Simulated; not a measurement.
All numbers below come from DFT PBE, scalar-relativistic, plane waves, PAW. All cells share a 420 eV cutoff and Γ-centred k meshes spaced at most about 0.3 Å⁻¹ (about 0.25 or finer for metals, 2π included). No spin polarisation.

Each guess is relaxed in cell and atoms at zero pressure, on a coarse mesh first where it starts far from rest and then on a converged one. The steps can't lower the symmetry of the start, but it can rise. Energies are static (0 K, no zero-point motion).

Two unrelaxed guesses for SiGe₃Ru:

A.

```yaml
crystal:
  lattice:
    - [6.02017, 0.00000, 0.00000]
    - [-3.01009, 5.21362, 0.00000]
    - [0.00000, 0.00000, 5.39193]
  atoms:
    - { symbol: Si, position: [0.00000, 0.00000, 0.50000] }
    - { symbol: Si, position: [0.00000, 0.00000, 0.00000] }
    - { symbol: Ge, position: [0.33585, 0.00587, 0.75000] }
    - { symbol: Ge, position: [0.67002, 0.66415, 0.75000] }
    - { symbol: Ge, position: [0.99413, 0.32998, 0.75000] }
    - { symbol: Ge, position: [0.99413, 0.66415, 0.25000] }
    - { symbol: Ge, position: [0.33585, 0.32998, 0.25000] }
    - { symbol: Ge, position: [0.67002, 0.00587, 0.25000] }
    - { symbol: Ru, position: [0.66667, 0.33333, 0.00000] }
    - { symbol: Ru, position: [0.66667, 0.33333, 0.50000] }
```

B.

```yaml
crystal:
  lattice:
    - [3.69553, 0.00000, 0.00000]
    - [-1.84777, 3.20042, 0.00000]
    - [0.00000, 0.00000, 8.08037]
  atoms:
    - { symbol: Si, position: [0.66667, 0.33333, 0.00000] }
    - { symbol: Ge, position: [0.33333, 0.66667, 0.27469] }
    - { symbol: Ge, position: [0.33333, 0.66667, 0.72531] }
    - { symbol: Ge, position: [0.66667, 0.33333, 0.50000] }
    - { symbol: Ru, position: [0.33333, 0.66667, 0.50000] }
```

Question: Where do they end, and which end is lower?

Answer: A ends lower, by 86 meV/atom. A: P-6c2 at 16.9 Å³/atom → P-6c2 at 17.5 Å³/atom; B: P-6m2 at 19.1 Å³/atom → P-6m2 at 21.3 Å³/atom. Counting Ge or Si atoms around Ru (for each partner element, those within 1.25 times its shortest distance or 1.15 times the sum of covalent radii, where it is the nearest in units of that sum or under 1.3), the end of A has Ru 6 and the end of B has Ru 5. End of A. Conventional cell: a = 5.874 Å, c = 5.861 Å. Si is surrounded by 6 Ge at 2.74 Å and 2 Si at 2.93 Å; around Ge lie 2 Ru at 2.50 Å, 2 Si at 2.74 Å and 2 Ge at 2.78 Å; around Ru lie 6 Ge at 2.50 Å. End of B. Conventional cell: a = 3.980 Å, c = 7.770 Å. Si has 6 Ge at 2.70 Å; Ge on a site of symmetry 3m is surrounded by 1 Ru at 2.47 Å, 3 Si at 2.70 Å and 1 Ge at 2.83 Å; Ru is surrounded by 3 Ge at 2.30 Å and 2 Ge at 2.47 Å; 1 more site not described.

Ends held by symmetry can be saddle points. Even the lowest of the cells shown lies +0.18 eV/atom against the elements. Some types were kept out of the candidates beforehand, so the set may lack a known form.
